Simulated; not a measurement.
# Al2CdS4: the cost of one run

Computed, not measured: unnamed code, DFT, r2SCAN, no spin polarisation, plane waves, PAW.

### Step 1. Geometry

It takes space group I-4 (No. 82, tetragonal). The conventional cell has a = 5.510 Å, b = 5.510 Å, c = 10.240 Å, α = 90.00°, β = 90.00°, γ = 90.00°. S (site symmetry 1) has 2 Al at 2.26 to 2.28 Å and 1 Cd at 2.52 Å as nearest neighbours. Around Al (site symmetry -4) lie 4 S at 2.28 Å. Around Al (site symmetry -4) lie 4 S at 2.26 Å. Around Cd (site symmetry -4) lie 4 S at 2.52 Å.

The coordinates stand in the input below.

It starts from an earlier solution of the starting cell (checkpoint.read).

### Step 2. The relaxation

Input file input.yaml:

```yaml
crystal:
  lattice:
    - [0.0, 5.510047, 0.0]
    - [5.510047, 0.0, 0.0]
    - [2.755024, 2.755024, -5.119828]
  atoms:
    - { symbol: S, position: [0.405, 0.405, 0.73] }
    - { symbol: S, position: [0.595, 0.135, 0.27] }
    - { symbol: S, position: [0.865, 0.865, 0.73] }
    - { symbol: S, position: [0.135, 0.595, 0.27] }
    - { symbol: Al, position: [0.75, 0.25, 0.5] }
    - { symbol: Al, position: [0.5, 0.5, 0.0] }
    - { symbol: Cd, position: [0.0, 0.0, 0.0] }
  symmetry: { tolerance: 0.0003 }
kpoints:
  mp_grid: { grid: [5, 5, 5], shift: [0, 0, 0] }
magnetization:
  spin_polarized: false
scf:
  occupations: { method: fermi_dirac, width: 0.0119 }
  lower_state_search: "off"
hamiltonian:
  pseudopotentials: { kind: paw }
  xc: r2scan
basis:
  ecutwfc: 500
  fft_grid_basis: typed
relax:
  max_steps: 80
  cell: { p_target: 0.0 }
output:
  forces: true
  stress: true
  eigenvalues: true
  bader: true
  populations: true
  elf: true
  write_potential: true
  volumetric_format: npy
  dos:
    e_range: [-12, 8]
    de: 0.05
    projected: { site_lists: { Al: [Al], Cd: [Cd], S: [S] } }
  write_density: true
checkpoint:
  read: saved_state
```

Run with:

```console
$ dft run input.yaml --threads 2 --pin off --max-ram 3584MiB --backend cpu --events-out ev --progress --plain --runs-dir out
```

Q: Estimate wall time and peak memory on 2 threads of Arm Neoverse V2, shared host.

About 1.8 min, with a peak of 0.81 GiB.
